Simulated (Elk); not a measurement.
Ir (fcc type) with the speed of light scaled

```
Ir
1.0
     0.00000    1.93588    1.93588
     1.93588    0.00000    1.93588
     1.93588    1.93588    0.00000
Ir
1
Direct
  0.00000 0.00000 0.00000
```

The cell is held at a set volume and isn't relaxed, so it needn't be at zero pressure.

All numbers are PBE results (scalar-relativistic) from Elk 11.2.3 (with local patches), with a Γ-centred 19×19×19 k mesh, Fermi–Dirac smearing of 0.082 eV, R·Kmax = 7.5, lmax = 8, sphere radii Ir 2.39 bohr, no spin polarisation. Methods: all-electron APW+lo with Dirac cores.

Spin–orbit coupling is left out of the bands (the Dirac cores keep it), which matters for the heavy atoms. Elk's basis wasn't converged run by run.

The speed of light is multiplied by the factor in the first column at a fixed cell: 100 is the non-relativistic limit, and factors under 1 make relativity stronger than in nature. Core levels are depths below the Fermi level (valence top where gapped). The bcc partner has the same volume and radius and a 18×18×18 mesh; energies are extrapolated to zero smearing.

| c/c0 | Ir 5s (eV) | Ir 4p splitting (eV) | E(fcc) − E(bcc) (meV/atom) | sphere electrons − Z, Ir |
| --- | --- | --- | --- | --- |
| 1 | 92.8 | 84.31 | -665.8 | ? |
| 1.3 | 83.0 | 44.74 | -577.0 | -1.923 |
| 1.5 | 79.9 | 32.39 | -543.4 | -1.904 |
| 3 | 73.7 | 7.48 | -468.0 | -1.860 |
| 100 | 71.7 | 0.01 | ? | -1.844 |

What belongs in the row "1", column "sphere electrons − Z, Ir"?

-1.968.

What belongs in the row "100", column "E(fcc) − E(bcc) (meV/atom)"?

-442.6.

How does the Ir 4p splitting scale with c?

From c/c0 = 1 to 3 it falls from 84.31 to 7.48 eV, a power of c^-2.20. First-order theory gives c^−2; the excess comes from higher orders in (Z/c)², which pull the p1/2 state in.

Timing: 10 timed runs behind this took 35 to 56 s of wall time each (median 46 s), on one thread of Arm Neoverse V1. Launch command: `OMP_NUM_THREADS=1 elk`. The hosts were shared with other jobs, which can slow a run.
